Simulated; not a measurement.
# Photoemission of the MXene Sc2C1 with OH ends, part 2 of 4

What would XPS and angle-resolved spectra of the MXene Sc2C1 with OH ends look like?

DFT, PBE, plane-wave PAW, default files, scalar-relativistic (the session's first sound run).

So far, ionisation potential, upper face (eV): step 2 (relaxation) 1.59.

## Step 3: Bands by layer

The main run: bands along the zone's path, each state's share in the top and middle regions, the DOS and the planar potential. The cell holds 4 small cells, so the bands are unfolded.

Contents of input.yaml:

```yaml
crystal:
  lattice:
    - [6.6085257111, 0.0, 0.0]
    - [-3.3042628555, 5.7231511473, 0.0]
    - [0.0, 0.0, 21.86]
  atoms:
    - { symbol: H, position: [0.0, 0.0, 0.6585474669] }
    - { symbol: H, position: [0.0, 0.5, 0.6585474669] }
    - { symbol: H, position: [0.5, 0.0, 0.6585474669] }
    - { symbol: H, position: [0.5, 0.5, 0.6585474669] }
    - { symbol: O, position: [0.0, 0.0, 0.6142843258] }
    - { symbol: O, position: [0.0, 0.5, 0.6142843258] }
    - { symbol: O, position: [0.5, 0.0, 0.6142843258] }
    - { symbol: O, position: [0.5, 0.5, 0.6142843258] }
    - { symbol: Sc, position: [0.3333333333, 0.6666666667, 0.5577610717] }
    - { symbol: Sc, position: [0.3333333333, 0.1666666667, 0.5577610717] }
    - { symbol: Sc, position: [0.8333333333, 0.6666666667, 0.5577610717] }
    - { symbol: Sc, position: [0.8333333333, 0.1666666667, 0.5577610717] }
    - { symbol: C, position: [0.1666666667, 0.3333333333, 0.5] }
    - { symbol: C, position: [0.1666666667, 0.8333333333, 0.5] }
    - { symbol: C, position: [0.6666666667, 0.3333333333, 0.5] }
    - { symbol: C, position: [0.6666666667, 0.8333333333, 0.5] }
    - { symbol: Sc, position: [0.0, 0.0, 0.4422389283] }
    - { symbol: Sc, position: [0.0, 0.5, 0.4422389283] }
    - { symbol: Sc, position: [0.5, 0.0, 0.4422389283] }
    - { symbol: Sc, position: [0.5, 0.5, 0.4422389283] }
    - { symbol: O, position: [0.3333333333, 0.6666666667, 0.3857156742] }
    - { symbol: O, position: [0.3333333333, 0.1666666667, 0.3857156742] }
    - { symbol: O, position: [0.8333333333, 0.6666666667, 0.3857156742] }
    - { symbol: O, position: [0.8333333333, 0.1666666667, 0.3857156742] }
    - { symbol: H, position: [0.3333333333, 0.6666666667, 0.3414525331] }
    - { symbol: H, position: [0.3333333333, 0.1666666667, 0.3414525331] }
    - { symbol: H, position: [0.8333333333, 0.6666666667, 0.3414525331] }
    - { symbol: H, position: [0.8333333333, 0.1666666667, 0.3414525331] }
kpoints:
  mp_grid: { grid: [6, 6, 1] }
scf:
  occupations: { method: fermi_dirac, width: 0.05 }
  n_extra_bands: 21
hamiltonian:
  xc: pbe
  pseudopotentials: { kind: paw }
output:
  forces: true
  write_potential: true
  volumetric_format: []
  dos:
    projected:
      site_lists:
        layer_1: [3, 2, 1, 0]
        layer_2: [7, 6, 5, 4]
        layer_3: [11, 10, 9, 8]
        middle: [12, 13, 14, 15, 16, 17, 18, 19]
        other_layers: [20, 21, 22, 23, 24, 25, 26, 27]
    de: 0.05
    e_range: [-30, 12]
    method: { smearing: { sigma: 0.15, scheme: gaussian } }
  eigenstates:
    kpoints:
      - [-0.33333333, -0.33333333, 0.0]
      - [-0.375, -0.375, 0.0]
      - [-0.41666667, -0.41666667, 0.0]
      - [-0.45833333, -0.45833333, 0.0]
      - [0.5, 0.5, 0.0]
      - [0.45833333, 0.45833333, 0.0]
      # [... 29 more points ...]
      - [-0.25, 0.5, 0.0]
      - [-0.29166667, -0.41666667, 0.0]
    e_range: [-8.0, 4.0]
    unfold:
      supercell_matrix: [[2, 0, 0], [0, 2, 0], [0, 0, 1]]
      layers:
        axis: 3
        edges: [0.15847, 0.432516, 0.432616, 0.567381, 0.567481, 0.841528]
```

Launch:

```sh
dft run input.yaml --threads 4 --pin off --max-ram 14336MiB --backend cpu --events-out ev --progress --plain --runs-dir out
```

Numbers of over 12 decimals in the logs are rounded to 6 here.

Output:

```text
[...]
Crystal: 28 atoms, lattice volume = 826.780 Å³
Basis set: ecut = 420 eV, 16105 PW (Γ), exchange–correlation on 90×90×300 points (8 copies of the dense FFT grid, shifted against one another)
Bands: 101, of which v1, the nominal top of the filled ones, is band 80 counted from 1 (79 counted from 0)
Symmetry: 48 space group operations
[...]
k-points: 7 of 36
[...]
SCF iter   1: F=—  HF=-22779.251474 eV  |F-HF|=—  |Δ(HF+E_count)|=         —  Δρ=2.53e-3  dr2=2.34e-1  ethr=1.77e-3  ⟨swp⟩=17.9  Hψ=4499  notcnv=0  defer=13
[...]
SCF iter   8: F=-22779.194050 eV  HF=-22779.194050 eV  |F-HF|=1.51e-7  |Δ(HF+E_count)|=   1.04e-6  Δρ=2.76e-6  dr2=4.63e-8  ethr=6.25e-11  ⟨swp⟩=43.0  Hψ=7487  notcnv=0
SCF 1 converged in 8 iterations: F = -22779.194050 eV  dr2 = 4.63e-8
[...]
NSCF: frozen V_eff on 37 k-points
[...]
SCF converged after 8 iterations
Free energy (F): -22779.194050 eV
[...]
Internal energy: -22779.193210 eV  (E = F + TS)
E sigma→0 (E₀):  -22779.193630 eV
Entropy (-TS):   -0.000840 eV (-0.030 meV/atom)
Fermi energy:    2.257721 eV
[...]
--- Forces (eV/Å), atoms counted from 1 ---
  atom   1  H      0.00000000     0.00000000    -0.00428741
  atom   2  H      0.00000000     0.00000000    -0.00428741
  atom   3  H      0.00000000     0.00000000    -0.00428741
  atom   4  H      0.00000000     0.00000000    -0.00428741
  atom   5  O      0.00000000     0.00000000     0.00158066
  atom   6  O      0.00000000     0.00000000     0.00158066
  atom   7  O      0.00000000     0.00000000     0.00158066
  atom   8  O     -0.00000000     0.00000000     0.00158066
  atom   9  Sc    -0.00000000    -0.00000000     0.00103074
  atom  10  Sc    -0.00000000    -0.00000000     0.00103074
  atom  11  Sc    -0.00000000    -0.00000000     0.00103074
  atom  12  Sc    -0.00000000    -0.00000000     0.00103074
  atom  13  C     -0.00000000     0.00000000    -0.00000000
  atom  14  C      0.00000000     0.00000000     0.00000000
  atom  15  C     -0.00000000     0.00000000     0.00000000
  atom  16  C      0.00000000     0.00000000     0.00000000
  atom  17  Sc     0.00000000     0.00000000    -0.00103074
  atom  18  Sc     0.00000000     0.00000000    -0.00103074
  atom  19  Sc     0.00000000     0.00000000    -0.00103074
  atom  20  Sc     0.00000000     0.00000000    -0.00103074
  atom  21  O     -0.00000000    -0.00000000    -0.00158066
  atom  22  O     -0.00000000    -0.00000000    -0.00158066
  atom  23  O     -0.00000000    -0.00000000    -0.00158066
  atom  24  O     -0.00000000    -0.00000000    -0.00158066
  atom  25  H     -0.00000000    -0.00000000     0.00428741
  atom  26  H     -0.00000000    -0.00000000     0.00428741
  atom  27  H     -0.00000000    -0.00000000     0.00428741
  atom  28  H     -0.00000000    -0.00000000     0.00428741
  max |Σ_I F_I| component: 1.61e-17 eV/Å
--- Band table (eV; the first three rows and the last of 7) ---
  k-point 0: bands = [... 76 lower, 1.5841, 1.5841, 2.0008, 2.0008, 2.4590, 2.6154, 2.7914, 2.7914, ... 17 higher]
  k-point 1: bands = [... 76 lower, 1.3147, 1.5906, 1.6924, 1.9393, 2.6215, 2.7014, 2.8811, 3.1360, ... 17 higher]
  k-point 2: bands = [... 76 lower, 1.0120, 1.1035, 1.6189, 1.8075, 2.9638, 2.9956, 3.1324, 3.8034, ... 17 higher]
  k-point 6: bands = [... 76 lower, 1.0285, 1.2949, 1.2949, 1.2949, 3.7098, 3.7098, 3.7098, 3.8736, ... 17 higher]
```

Run time: 50 s. Hardware: 4 threads of Arm Neoverse V2, shared host; peak memory 3 GiB.

Reading the cycles: dr2 is the Hartree energy of the density residual (eV), the measure of convergence; HF is the Harris–Foulkes estimate of the energy, which meets the free energy F at convergence.

This step gave:

| Quantity | Value |
| --- | --- |
| zero of energy | valence-band maximum |
| share of occupied states in no projected shell | 0.005 of the occupied states in the window |

A(k,E), total over k along the path and E. Zero: valence-band maximum.

Ten even steps from '0' (0.0 eV⁻¹) to '9' (6.6 eV⁻¹), each cell a mean:
```
145444133477777842104100000021
000245557744544431041000000200
000001420022223123510000002000
000000043000000025320000120000
000000002453224540002222100000
000000000013441000000000000000
000000001245554222210000000000
000001222220001200112222210000
222454333100000023223222345322
232101322221112222310000000222
333321000001110000022211122333
000000000000000000000011100000
000000000000000000000000000000
000000000000000000000000000000
000013455699999765555544310000
455543345420001354311111245544
765555420000000001343211112467
000000000000000000001344543200
000000000000000000000000000000
000000000000000000000000000000
000000000000000000000000000000
000000000000000000000000000000
```
Columns: k along the path (Å⁻¹) from 0 to 3.00; rows upwards: E (eV) from -7.44 to 2.91.

A(k,E), top over k along the path and E. Zero: valence-band maximum.

Ten even steps from '0' (0.00 eV⁻¹) to '9' (3.07 eV⁻¹), each cell a mean:
```
011123001222222310004100000000
000013222212221100041000000000
000001410000000002410000000000
000000043000000024200000000000
000000002443224530000000000000
000000000002331000000000000000
000000000001110000000000000000
000000000000000000000000000000
000000000000000000000000000000
000000000000000000000000000000
000000000000000000000000000000
000000000000000000000000000000
000000000000000000000000000000
000000000000000000000000000000
000013455699999765555554310000
455543345420001354311111245544
766555420000000001343211112467
000000000000000000001344543200
000000000000000000000000000000
000000000000000000000000000000
000000000000000000000000000000
000000000000000000000000000000
```
Columns: k along the path (Å⁻¹) from 0 to 3.00; rows upwards: E (eV) from -7.44 to 2.91.

A(k,E), middle over k along the path and E. Zero: valence-band maximum.

Ten even steps from '0' (0.00 eV⁻¹) to '9' (3.11 eV⁻¹), each cell a mean:
```
257522111279998720000000000032
000354676653334410000000000310
000001100000000033100000003000
000000000000000001331000130000
000000000000000000003343200000
000000000001110000000000000000
000000002579998554421111000000
000002453430002411123445520000
555798656200000045445445579655
455212543432223344620000001554
655553000001220000035431244556
000000000000000000000023210000
000000000000000000000000000000
000000000000000000000000000000
000000000011111100000000000000
000000000000000000000000000000
000000000000000000000000000000
000000000000000000000000000000
000000000000000000000000000000
000000000000000000000000000000
000000000000000000000000000000
000000000000000000000000000000
```
Columns: k along the path (Å⁻¹) from 0 to 3.00; rows upwards: E (eV) from -7.44 to 2.91.

Peaks of A(k,E) at the labelled points: for each region the eleven nearest the zero at most, each over 6 % of that point's highest, less those above the energy where the solved bands run out; weight and spread sum the levels within three half widths or 0.3 eV, so near peaks share levels. Peaks of the spectral function, the first 40 of 56 rows:

| point | weight on | E (eV) | A (1/eV) | weight near the peak | rms spread of levels (eV) |
| --- | --- | --- | --- | --- | --- |
| K | total | -4.96 | 12.93 | 2 | 0.004 |
| K | total | -4.62 | 12.98 | 2 | 0 |
| K | total | -1.82 | 12.71 | 2 | 0 |
| K | total | -0.96 | 6.207 | 1 | 0 |
| K | total | 2.98 | 6.685 | 3 | 0.137 |
| K | top | -4.96 | 6.151 | 0.952 | 0.004 |
| K | top | -4.62 | 6.203 | 0.956 | 0 |
| K | top | -1.82 | 0.752 | 0.118 | 0 |
| K | top | -0.96 | 0.44 | 0.071 | 0 |
| K | top | 2.98 | 1.29 | 0.504 | 0.141 |
| K | middle | -1.82 | 11.2 | 1.764 | 0 |
| K | middle | -0.96 | 5.322 | 0.858 | 0 |
| K | middle | 2.98 | 4.094 | 1.988 | 0.134 |
| Γ | total | -4.02 | 15.06 | 4 | 0.053 |
| Γ | total | -3.92 | 14.96 | 4 | 0.053 |
| Γ | total | -1.82 | 6.375 | 1 | 0 |
| Γ | total | 0 | 12.83 | 2 | 0 |
| Γ | total | 0.46 | 7.132 | 2 | 0.078 |
| Γ | total | 0.62 | 7.055 | 2 | 0.078 |
| Γ | total | 1.68 | 6.508 | 1 | 0 |
| Γ | total | 2.4 | 7.891 | 4 | 0.079 |
| Γ | total | 2.58 | 15.84 | 4 | 0.079 |
| Γ | top | -4.02 | 6.909 | 1.864 | 0.053 |
| Γ | top | -3.92 | 7.08 | 1.864 | 0.053 |
| Γ | top | -1.82 | 0.788 | 0.123 | 0 |
| Γ | top | 0 | 1.044 | 0.155 | 0 |
| Γ | top | 0.46 | 3.209 | 0.911 | 0.078 |
| Γ | top | 0.62 | 3.143 | 0.911 | 0.078 |
| Γ | top | 1.68 | 0.625 | 0.093 | 0 |
| Γ | top | 2.4 | 1.732 | 0.727 | 0.083 |
| Γ | top | 2.58 | 2.538 | 0.727 | 0.083 |
| Γ | middle | -4.02 | 1.235 | 0.271 | 0.05 |
| Γ | middle | -3.94 | 0.809 | 0.271 | 0.05 |
| Γ | middle | -1.82 | 4.792 | 0.754 | 0 |
| Γ | middle | 0 | 10.72 | 1.688 | 0 |
| Γ | middle | 2.58 | 10.51 | 2.034 | 0.034 |
| M | total | -5.38 | 6.672 | 2 | 0.116 |
| M | total | -5.14 | 6.509 | 2 | 0.116 |
| M | total | -4.12 | 11.11 | 2 | 0.018 |
| M | total | -2.28 | 6.363 | 1 | 0 |

The DOS has structure finer than the step of the table below, so its rows give means over 2 eV, whole bins alone (the curve runs from -29.4 to 3.18 eV). Peaks (eV: height): total -27.1: 109, -20.4: 51.4, -8.1: 35.7, -4.1: 42.2; O 2p -8.1: 20.5, -5.0: 21.6, -4.1: 37.8; C 2p -2.0: 6.75, -1.0: 13.5; Sc 3d -1.0: 8.27, 1.2: 4.65, 2.0: 6.08, 2.5: 9.81; C 2s -7.9: 6.30.

* holds the states left over by the projection beside any projected weight of its own. Table of DOS by E, zero at the valence-band maximum; means over each step; 7 of 10 lines; values in states/eV/cell:

| E (eV) | total | O 2p | C 2p | Sc 3d | C 2s | H 1s | Sc 4s |
| --- | --- | --- | --- | --- | --- | --- | --- |
| -28 | 20.5 | 0.0761 | 0.145 | 0.0517 | 0.0519 | 0.0211 | 0.0600 |
| -26 | 3.47 | 0.0114 | 0.0113 | 0.00445 | 5.3e-4 | 9.1e-4 | 0.00372 |
| -24 | 0 | 0 | 0 | 0 | 0 | 0 | 0 |
| -22 | 0 | 0 | 0 | 0 | 0 | 1.3e-5 | 5.9e-6 |
| -20 | 8.00 | 0.195 | 0.00388 | 0.213 | 1.4e-4 | 1.26 | 0.193 |
| -18 | 0 | 0 | 0 | 0 | 0 | 0 | 0 |
| -16 | 0 | 0 | 0 | 0 | 0 | 0 | 0 |
| -14 | 0 | 0 | 0 | 0 | 0 | 0 | 0 |
| -12 | 0 | 0 | 0 | 0 | 0 | 0 | 0 |
| -10 | 0.914 | 0.195 | 0.00621 | 0.0310 | 0.323 | 0.0524 | 0.284 |
| -8 | 11.1 | 5.39 | 0.0494 | 1.05 | 2.26 | 1.10 | 0.461 |
| -6 | 3.29 | 2.74 | 0.0532 | 0.296 | 0.0157 | 0.00133 | 0.145 |
| -4 | 12.7 | 11.2 | 0.0961 | 0.981 | 0.0882 | 0.00617 | 0.208 |
| -2 | 7.37 | 0.337 | 4.14 | 2.28 | 0.0171 | 0.0545 | 0.254 |
| 0 | 5.78 | 0.233 | 2.60 | 2.04 | 0.00835 | 0.265 | 0.0573 |
| 2 | 10.8 | 0.364 | 0.267 | 5.13 | 0.00708 | 1.20 | 0.198 |

Sums over each group's atoms; a table of it gives point samples, which can step over narrow peaks. The DOS of the group by E, zero at the valence-band maximum; 7 of 14 lines; values in states/eV:

| E (eV) | layer 2: O 2p | other layers: O 2p | inner group: C 2p | layer 3: Sc 3d | inner group: Sc 3d | inner group: C 2s | layer 1: H 1s |
| --- | --- | --- | --- | --- | --- | --- | --- |
| -22 | 0 | 0 | 0 | 0 | 0 | 0 | 0 |
| -20 | 0.0182 | 0.0182 | 5.1e-4 | 0.0248 | 0.0248 | 2.2e-5 | 0.119 |
| -18 | 0 | 0 | 0 | 0 | 0 | 0 | 0 |
| -16 | 0 | 0 | 0 | 0 | 0 | 0 | 0 |
| -14 | 0 | 0 | 0 | 0 | 0 | 0 | 0 |
| -12 | 0 | 0 | 0 | 0 | 0 | 0 | 0 |
| -10 | 7.7e-4 | 7.7e-4 | 0 | 5.6e-5 | 5.6e-5 | 0.00238 | 2.4e-4 |
| -8 | 8.34 | 8.34 | 0.0681 | 1.51 | 1.51 | 5.84 | 1.67 |
| -6 | 0 | 0 | 0 | 0 | 0 | 0 | 0 |
| -4 | 12.6 | 12.6 | 0.137 | 1.22 | 1.22 | 0.0956 | 0.00185 |
| -2 | 0.273 | 0.273 | 5.99 | 1.37 | 1.37 | 0.0316 | 0.0293 |
| 0 | 0.0844 | 0.0844 | 1.13 | 0.387 | 0.387 | 7.9e-4 | 9.6e-4 |
| 2 | 0.211 | 0.211 | 0.289 | 2.59 | 2.59 | 0.00975 | 0.687 |

Simulated valence spectra by photon energy, shown to 13 eV, since a deeper line would dwarf them at some energies; the 100 % can be that line's tail at the edge; this run's widths, added to any smearing of the DOS itself: Gaussian 0.45 eV, Lorentzian 0.05 eV plus 0.03 an eV of depth. The intensity by binding energy, zero at the valence-band maximum; values in % of the maximum within 13 eV:

| binding energy (eV) | 21.2 eV | 150 eV | 1253.6 eV | 1486.7 eV | 5950 eV |
| --- | --- | --- | --- | --- | --- |
| -1 | 0.500 | 0.453 | 0.741 | 0.740 | 0.633 |
| 0 | 12.5 | 7.83 | 4.39 | 3.95 | 1.81 |
| 1 | 63.5 | 37.8 | 21.9 | 20.0 | 12.3 |
| 2 | 32.0 | 18.3 | 14.1 | 13.6 | 13.7 |
| 3 | 3.41 | 3.15 | 2.55 | 2.42 | 1.71 |
| 4 | 86.0 | 85.9 | 46.9 | 42.1 | 16.7 |
| 5 | 62.6 | 62.7 | 38.4 | 35.4 | 23.4 |
| 6 | 3.95 | 4.18 | 4.05 | 3.93 | 3.30 |
| 7 | 4.14 | 4.84 | 7.27 | 7.29 | 7.23 |
| 8 | 61.5 | 69.5 | 97.0 | 97.0 | 96.6 |
| 9 | 10.6 | 13.5 | 26.7 | 27.5 | 35.5 |
| 10 | 1.77 | 2.41 | 5.55 | 5.73 | 7.21 |
| 11 | 0.579 | 0.942 | 2.64 | 2.70 | 2.78 |
| 12 | - | 0.697 | 2.43 | 2.49 | 2.47 |

Maxima picked by a test of local sharpness, so broad peaks and shoulders can be missing; peaks within 0.45 eV of a curve's cut are left out. Valence peaks, by row:

| photon energy (eV) | binding energy (eV) | height (% of the maximum within 13 eV) | main shell | its share (%) |
| --- | --- | --- | --- | --- |
| 21.2 | 8.093 | 64.41 | O 2p | 69.13 |
| 21.2 | 4.943 | 63.61 | O 2p | 88.53 |
| 21.2 | 4.193 | 100 | O 2p | 90.37 |
| 21.2 | 1.943 | 32.43 | C 2p | 57.69 |
| 21.2 | 1.043 | 64.67 | C 2p | 54.13 |
| 150 | 27.19 | 206.7 | Sc 3p | 98.96 |
| 150 | 20.39 | 63.07 | O 2s | 92.67 |
| 150 | 8.093 | 72.36 | O 2p | 61.24 |
| 150 | 4.943 | 63.71 | O 2p | 87.98 |
| 150 | 4.193 | 100 | O 2p | 89.94 |
| 150 | 1.043 | 38.5 | Sc 3d | 71.78 |
| 1254 | 27.19 | 1363 | Sc 3p | 99.56 |
| 1254 | 20.39 | 280.1 | O 2s | 96.28 |
| 1254 | 8.093 | 100 | C 2s | 35.5 |
| 1254 | 4.943 | 38.99 | O 2p | 74.63 |
| 1254 | 4.193 | 55.26 | O 2p | 84.49 |
| 1254 | 1.093 | 22.81 | Sc 3d | 52.86 |
| 1487 | 27.19 | 1398 | Sc 3p | 99.55 |
| 1487 | 20.39 | 293.9 | O 2s | 96.36 |
| 1487 | 8.093 | 100 | C 2s | 36.52 |
| 1487 | 4.943 | 36.01 | O 2p | 71.79 |
| 1487 | 4.193 | 49.77 | O 2p | 83.35 |
| 1487 | 1.143 | 20.93 | Sc 3d | 47.57 |
| 5950 | 27.19 | 1169 | Sc 3p | 99.3 |
| 5950 | 20.39 | 366.6 | O 2s | 96.75 |
| 5950 | 8.093 | 100 | O 2s | 42.63 |
| 5950 | 4.943 | 23.66 | Sc 4s | 48.28 |
| 5950 | 4.293 | 21.81 | O 2p | 56.08 |
| 5950 | 1.393 | 15.47 | Sc 4s | 39.97 |

The planar mean, electrostatic potential oscillates, so the rows of the table below give means over windows of 2.77 Å about each position, cut where the curve ends. Its maxima inside the range that stand out by 2 % of the span (Å: eV): 7.7: 0.401, 10.5: -4.52, 11.4: -4.52, 14.1: 0.401. Its minima: 7.4: -0.609, 9.6: -12.3, 10.9: -6.38, 12.2: -12.3, 14.4: -0.609.

From the valence-band maximum. Planar mean, electrostatic potential against z; means over each step:

z (Å), planar mean, electrostatic potential (eV) and a bar from the least value:
```
     1.39        1.6 ##############################
     4.16        1.6 ##############################
     6.93        0.4 ##########################
     9.70       -7.1 
    12.47       -6.8 #
    15.24        0.9 ############################
    18.01        1.6 ##############################
    20.78        1.6 ##############################
```

The intensity has structure finer than the step of the table below, so its rows give means over 1 eV, whole bins alone (the curve runs from -29.4 to 1.38 eV). Peaks (eV: height): O K -8.1: 47.4, -4.3: 99.8; O K, E along x -4.3: 149; O K, E along y -4.3: 149; O K, E along z -8.1: 139; Sc L-alpha -8.1: 32.4, -4.3: 32.3, -1.0: 100.0.

Shapes are the site's partial DOS without matrix elements, which overweights lines from ligand s bands. The intensity by emission energy less the core level's binding energy, zero at the valence-band maximum; means over each step; 7 of 9 lines; values in % of the unpolarised maximum:

| emission energy less the core level's binding energy (eV) | O K | O K, E along x | O K, E along y | O K, E along z | Sc L-alpha | C K | C K, E along x |
| --- | --- | --- | --- | --- | --- | --- | --- |
| -28 | 0.298 | 0.306 | 0.306 | 0.281 | 0.708 | 1.13 | 1.16 |
| -27 | 0.492 | 0.545 | 0.545 | 0.385 | 1.10 | 1.83 | 1.87 |
| -26 | 0.187 | 0.198 | 0.198 | 0.163 | 0.395 | 0.522 | 0.529 |
| -25 | 0.0893 | 0.0750 | 0.0750 | 0.118 | 0.184 | 0.145 | 0.147 |
| -24 | 0.0818 | 0.0530 | 0.0530 | 0.139 | 0.178 | 0.0711 | 0.0719 |
| -23 | 0.104 | 0.0481 | 0.0481 | 0.215 | 0.265 | 0.0464 | 0.0461 |
| -22 | 0.209 | 0.0487 | 0.0487 | 0.529 | 0.669 | 0.0392 | 0.0364 |
| -21 | 0.879 | 0.0536 | 0.0536 | 2.53 | 3.23 | 0.0648 | 0.0458 |
| -20 | 1.06 | 0.0589 | 0.0589 | 3.06 | 4.09 | 0.0677 | 0.0480 |
| -19 | 0.281 | 0.0632 | 0.0632 | 0.717 | 0.933 | 0.0305 | 0.0272 |
| -18 | 0.152 | 0.0714 | 0.0714 | 0.312 | 0.327 | 0.0247 | 0.0237 |
| -17 | 0.140 | 0.0824 | 0.0824 | 0.257 | 0.212 | 0.0243 | 0.0238 |
| -16 | 0.155 | 0.0968 | 0.0968 | 0.271 | 0.184 | 0.0255 | 0.0252 |
| -15 | 0.186 | 0.116 | 0.116 | 0.326 | 0.188 | 0.0279 | 0.0277 |
| -14 | 0.237 | 0.141 | 0.141 | 0.429 | 0.217 | 0.0316 | 0.0314 |
| -13 | 0.324 | 0.177 | 0.177 | 0.617 | 0.276 | 0.0371 | 0.0371 |
| -12 | 0.485 | 0.229 | 0.229 | 0.996 | 0.394 | 0.0459 | 0.0461 |
| -11 | 0.870 | 0.309 | 0.309 | 1.99 | 0.681 | 0.0630 | 0.0646 |
| -10 | 2.74 | 0.457 | 0.457 | 7.29 | 2.03 | 0.150 | 0.176 |
| -9 | 15.9 | 0.838 | 0.838 | 46.2 | 12.4 | 0.651 | 0.712 |
| -8 | 40.0 | 1.47 | 1.47 | 117 | 27.3 | 0.806 | 0.733 |
| -7 | 10.1 | 2.65 | 2.65 | 25.0 | 6.61 | 0.252 | 0.231 |
| -6 | 13.1 | 17.9 | 17.9 | 3.61 | 5.88 | 0.643 | 0.428 |
| -5 | 67.7 | 101 | 101 | 1.57 | 23.9 | 2.41 | 1.34 |
| -4 | 77.7 | 116 | 116 | 0.919 | 26.2 | 2.03 | 1.99 |
| -3 | 10.8 | 15.9 | 15.9 | 0.635 | 10.7 | 7.74 | 10.7 |
| -2 | 3.83 | 5.17 | 5.17 | 1.15 | 47.5 | 54.9 | 64.1 |
| -1 | 3.38 | 4.55 | 4.55 | 1.02 | 90.7 | 89.7 | 68.8 |
| 0 | 1.59 | 2.24 | 2.24 | 0.285 | 35.2 | 30.4 | 38.1 |

Shapes are the site's partial DOS without matrix elements, which overweights lines from ligand s bands. Emission peaks, by row:

| line | energy (eV) | height (%) |
| --- | --- | --- |
| O K | -8.093 | 47.5 |
| O K | -4.293 | 100 |
| O K, E along x | -4.293 | 149.5 |
| O K, E along y | -4.293 | 149.5 |
| O K, E along z | -8.093 | 139.6 |
| Sc L-alpha | -20.39 | 5.525 |
| Sc L-alpha | -8.143 | 32.42 |
| Sc L-alpha | -4.243 | 32.35 |
| Sc L-alpha | -1.043 | 100 |
| C K | -1.043 | 100 |
| C K, E along x | -1.893 | 74.15 |
| C K, E along x | -0.6431 | 73.92 |
| C K, E along y | -1.893 | 74.15 |
| C K, E along y | -0.6431 | 73.92 |
| C K, E along z | -1.093 | 166.9 |

(Part 2 of 4 ends here.)

[Logs are printed without paths, hosts, clocks, repeated set-up lines and the standing remarks that a program may print on its own settings, such as how far it seeks lower states.]

[Hosts, paths, dates, database ids (printed as entryN), source tags and the programs' standing remarks are cut or masked in the printed files.]

[Maps of the electrostatic potential energy from the program leave out the sawtooth potential of an applied field or a dipole correction, so their vacuum need not be flat; work functions include it.]
